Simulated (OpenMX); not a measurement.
The system is HfGe.

```
Hf Ge
1.0
     3.59577    0.00000    0.00000
     0.00000    3.59577    0.00000
     0.00000    0.00000    3.59577
Hf Ge
1 1
Direct
  0.00000 0.00000 0.00000
  0.50000 0.50000 0.50000
```

The cell was built by a generator and needn't be a form met in nature.

Base run:

- Program: OpenMX 3.8.5
- Functional: PBE
- Potentials or basis: OpenMX 2013 PBE set, Hf7.0-s3p2d2f1, Ge7.0-s3p2d2, grid cutoff 400 Ry
- k mesh: 5 × 5 × 5
- Occupations: fermi-dirac, width 0.05 eV
- Spin: no spin polarisation

Its results: pressure -15.5 GPa.

The run is repeated on the same cell with these changes: functional from PBE to LDA; potentials or basis from OpenMX 2013 PBE set, Hf7.0-s3p2d2f1, Ge7.0-s3p2d2, grid cutoff 400 Ry to OpenMX 2013 LDA set, Hf7.0-s3p2d2f1, Ge7.0-s3p2d2, grid cutoff 400 Ry. What comes out?

Pressure -20.7 GPa.

Caveats: the basis of atomic orbitals isn't converged, which shifts pressures, moduli and gaps.

Not every run made on this cell is shown here.

Wall time of the runs with 2 atoms in the input: LDA band structure, 3.2 min; PBE band structure, 3.2 min. They ran on one thread of Intel Xeon Platinum 8488C (Sapphire Rapids). Launch command: `openmx HfGe.dat -nt 1 > HfGe.std`. Each time covers all that its run computed. The hosts were shared, so the times are rough.
